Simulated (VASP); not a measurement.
Results of a VASP single-point calculation on Mg₂Sn (strained antifluorite)

POSCAR

```
Sn Mg
 1.0000000000000000
     0.0000000000000000    3.3799352820999999    3.5151326934000000
     3.3799352820999999    0.0000000000000000    3.5151326934000000
     3.3799352820999999    3.3799352820999999    0.0000000000000000
 Sn  Mg
   1   2
Cartesian
  0.0000000000000000  0.0000000000000000  0.0000000000000000
  1.6899676410499997  1.6899676410499997  1.7575663466999998
  5.0699029231499990  5.0699029231499990  5.2726990401000000
```

```yaml
gap_between_bands_v_and_c: "-0.09 eV (bands overlap: a metal)"
least_direct_gap: 1.63 eV
```

Band v is the last that the valence electrons fill when counted band by band, and c is the next. Levels in eV from the top of v:

| point | v−1 | v | c | c+1 |
| --- | --- | --- | --- | --- |
| Γ | 0.00 | 0.00 | 1.69 | 2.20 |
| X | -2.31 | -2.22 | -0.09 | 0.33 |
| K | -3.55 | -1.73 | 0.80 | 3.09 |
| L | -1.05 | -0.78 | 0.84 | 2.35 |
| W | -3.73 | -2.73 | 2.96 | 3.13 |

Problem. Which of these levels of theory gave these results?
A. PBE with spin–orbit coupling
B. r²SCAN
C. LDA
D. PBE
E. HSE06
F. PBE0
G. PBEsol

Solution. B.

The INCAR was:

```
LCHARG = .FALSE.
NBANDS = 16
LWAVE = .FALSE.
NELM = 120
ENCUT = 520
NSW = 0
ALGO = Normal
ISMEAR = -1
LASPH = .TRUE.
SIGMA = 0.02
ISIF = 2
EDIFF = 1E-7
LREAL = .FALSE.
IBRION = -1
METAGGA = R2SCAN
PREC = Accurate
```

The r2SCAN single point behind this (3 atoms in its input) needed 96 s of wall time on one MPI rank of Intel Xeon Platinum 8488C. Launch command: `mpirun -np 1 vasp_std`. The host was shared with other jobs.
